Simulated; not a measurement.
A relaxation of cell and atoms of AlBO3 on the sites of β-Ga2O3 (relaxed group Cm) with the program, at the level r2SCAN. The starting cell comes from a relaxation with PBE.

```yaml
crystal:
  lattice:
    - [5.1040688429, -1.4174764552, -1.053875121]
    - [5.1040688429, 1.4174764552, -1.053875121]
    - [-2.1203517111, 0.0, 6.4873023089]
  atoms:
    - { symbol: Al, position: [0.6913237089, 0.6913237089, 0.1895521479] }
    - { symbol: B, position: [0.3149591341, 0.3149591341, 0.8269398557] }
    - { symbol: Al, position: [0.0097288931, 0.0097288931, 0.7017647945] }
    - { symbol: B, position: [0.9625800049, 0.9625800049, 0.2303512123] }
    - { symbol: O, position: [0.5513323884, 0.5513323884, 0.2755479995] }
    - { symbol: O, position: [0.4099118228, 0.4099118228, 0.7222135455] }
    - { symbol: O, position: [0.1685126586, 0.1685126586, 0.6789731151] }
    - { symbol: O, position: [0.8900256927, 0.8900256927, 0.365844278] }
    - { symbol: O, position: [0.8613392698, 0.8613392698, 0.9832425133] }
    - { symbol: O, position: [0.1402864267, 0.1402864267, 0.0255705382] }
kpoints:
  mp_grid: { grid: [8, 8, 4] }
hamiltonian:
  xc: r2scan
scf:
  occupations: { method: fermi_dirac, width: 0.02 }
relax:
  f_tol: 0.005
  cell: {}
output:
  write_density: true
  write_potential: true
  elf: true
  volumetric_format: npy
```

The output follows, shortened, with numbered blanks.
```
Functional definition: r2SCAN
Crystal: 10 atoms, lattice volume = 87.535 Å³
Basis set: ecut = 500 eV, 2217 PW (Γ), FFT grids on a1−a2, a2, a1+a3
Bands: 34, of which v1, the nominal top of the filled ones, is band 24 counted from 1 (23 counted from 0)
Symmetry: 2 space group operations
Space group: Cm (ITA 8)
k-points: 78 of 256 (time reversal used)
preconditioner: auto → Resta (q_TF=auto, 2.468 Å⁻¹)  ε∞=3.3  [insulator: Δε(μ)=5.149 eV  σ=0.020 eV  ℏωp=27.5 eV]
relax step 1: F+E_penalty+E_count = -4816.44973278 eV  max|allowed force component| = 2.528e-1 eV/Å  Δτ_max = 0.0000 Å  P = -6.240 GPa  Ω = 87.535 Å³
--- Relaxed structure (6 steps of the walk, 5 accepted, 1 SCFs on fresh bases) ---
[1]
```

**Question.** What stood in the gaps? They hold the relaxed structure.

**Answer.**
```
[1]
  F+E_penalty+E_count = -4816.49774672 eV   max|allowed force component| = 4.400e-3 eV/Å
  cell:  # Å, volume = 85.0123 Å³
    - [5.066247, -1.402541, -1.050232]
    - [5.066247, 1.402541, -1.050232]
    - [-2.113854, 0.000000, 6.420247]
  atoms:
    - { symbol: Al, position: [0.691711, 0.691711, 0.190667] }
    - { symbol: B, position: [0.314768, 0.314768, 0.826426] }
    - { symbol: Al, position: [0.009405, 0.009405, 0.701108] }
    - { symbol: B, position: [0.963307, 0.963307, 0.231450] }
    - { symbol: O, position: [0.551927, 0.551927, 0.276129] }
    - { symbol: O, position: [0.409578, 0.409578, 0.721538] }
    - { symbol: O, position: [0.167707, 0.167707, 0.677815] }
    - { symbol: O, position: [0.890194, 0.890194, 0.366514] }
    - { symbol: O, position: [0.861249, 0.861249, 0.982983] }
    - { symbol: O, position: [0.140154, 0.140154, 0.025370] }
```
Only the leading digits can be foreseen; the rest is this run's record.

Run as `dft run input.yaml --threads 4 --pin off --max-ram 6451MiB --backend cpu --events-out ev --progress --plain --runs-dir out`.

**Question.** What wall time did it need on 4 threads of Arm Neoverse V2, with other jobs on the host, and what peak of host memory did it reach?

**Answer.** About 85 s, with a peak of 0.67 GiB.

These are computed values for a spin-unpolarised cell that may be hypothetical; none is a measurement.
